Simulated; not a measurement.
C started on a Zn site in zincblende ZnS, 64 atoms, charge 0

All numbers come from an electronic-structure code (PAW, plane waves, no spin–orbit coupling) at the single k point (¼, ¼, ¼) without its symmetry partners. The atoms were relaxed with PBEsol in a fixed cell; other functionals are single points on those atoms unless said otherwise. The valence top and gap of the host come from its small cell on a dense mesh, with the band extrema sought between the mesh points, lined up by the mean potential, PBEsol gap 2.09 eV, HSE06 gap 3.46 eV.

Relaxed structure:

```xyz
64
Lattice="10.7125 0.0000 0.0000 0.0000 10.7125 0.0000 0.0000 0.0000 10.7125" Properties=species:S:1:pos:R:3 pbc="T T T"
Zn   10.7099    0.0066    0.0004
Zn   10.7066   10.7044    5.3598
Zn   10.7050    5.3573   10.7025
Zn    0.0083    5.3611    5.3605
Zn    5.3570   10.7064   10.7020
Zn    5.3538    0.0115    5.3610
Zn    5.3566    5.3606    0.0127
Zn    2.6884    2.6861    0.0110
Zn    2.7246    2.7314    5.3752
Zn    2.6697    8.0419    0.0096
Zn    2.6874    8.0331    5.3556
Zn    8.0368    2.6758    0.0052
Zn    8.0282    2.6907    5.3532
Zn    8.0255    8.0259   10.7028
Zn    7.9804    7.9834    5.3296
Zn    2.6857    0.0136    2.6851
Zn    2.6714    0.0089    8.0410
Zn    2.7236    5.3848    2.7238
Zn    2.6909    5.3587    8.0287
Zn    8.0386    0.0056    2.6772
Zn    8.0269   10.6994    8.0295
Zn    8.0288    5.3496    2.6933
Zn    7.9789    5.3288    7.9822
Zn    0.0088    2.6871    2.6876
Zn    0.0074    2.6786    8.0380
Zn    0.0016    8.0424    2.6762
Zn   10.6942    8.0301    8.0322
Zn    5.3823    2.7198    2.7204
Zn    5.3548    2.7007    8.0218
Zn    5.3521    8.0279    2.6980
Zn    5.3219    7.9854    7.9870
C     5.3413    5.3484    5.3476
S     1.3389    1.3414    1.3382
S     1.3496    1.3521    6.6835
S     1.3458    6.6859    1.3488
S     1.3392    6.6980    6.6966
S     6.6854    1.3452    1.3436
S     6.6942    1.3451    6.6950
S     6.6933    6.6942    1.3466
S     6.5307    6.5402    6.5406
S     4.0235    4.0254    1.3579
S     4.1019    4.1133    6.6686
S     4.0164    9.3708    1.3462
S     4.0110    9.3833    6.6911
S     9.3727    4.0162    1.3409
S     9.3786    4.0140    6.6894
S     9.3644    9.3669    1.3275
S     9.3323    9.3353    6.6729
S     4.0236    1.3577    4.0243
S     4.0165    1.3492    9.3680
S     4.0953    6.6745    4.1089
S     4.0111    6.6925    9.3838
S     9.3730    1.3422    4.0158
S     9.3650    1.3302    9.3635
S     9.3782    6.6914    4.0131
S     9.3313    6.6740    9.3347
S     1.3529    4.0269    4.0236
S     1.3457    4.0180    9.3699
S     1.3428    9.3732    4.0156
S     1.3260    9.3685    9.3654
S     6.6819    4.0891    4.0913
S     6.6877    4.0156    9.3818
S     6.6879    9.3821    4.0160
S     6.6730    9.3343    9.3345
```

Chemical potentials μ are those of reference phases of the elements at zero temperature by the same functional (the usual solids, diamond for C, grey Sn, and the molecules H2, N2, O2, F2, Cl2, Br2 and S8).

```
functional  E(defect) − E(host) − Σ nμ + q·E_VBM (eV)  monopole (eV)  alignment (eV)  formation energy at E_F = VBM (eV)  moment (μB)              wall time, shared host
    PBEsol                                       6.55           0.00            0.00                                6.55  0 (no spin)  6.2 s on NVIDIA GB300 (relaxation)
     HSE06                                       7.37           0.00            0.00                                7.37  0 (no spin)                37 s on NVIDIA GB300
```

HSE06 one-electron levels near the gap (the ten most localised at most), from the host's valence top:

| level (eV) | spin | filling | atoms sharing it | element of the atom with most weight |
| --- | --- | --- | --- | --- |
| -0.25 | both | 2.00 | 46.8 | spread |
| -0.25 | both | 2.00 | 47.0 | spread |
| 1.21 | both | 2.00 | 8.6 | C |

All elements are taken at their own reference at once; growth conditions shift these energies, within the limits that competing phases set.

One k point and a cell of this size can leave errors of several tenths of an eV in such numbers.
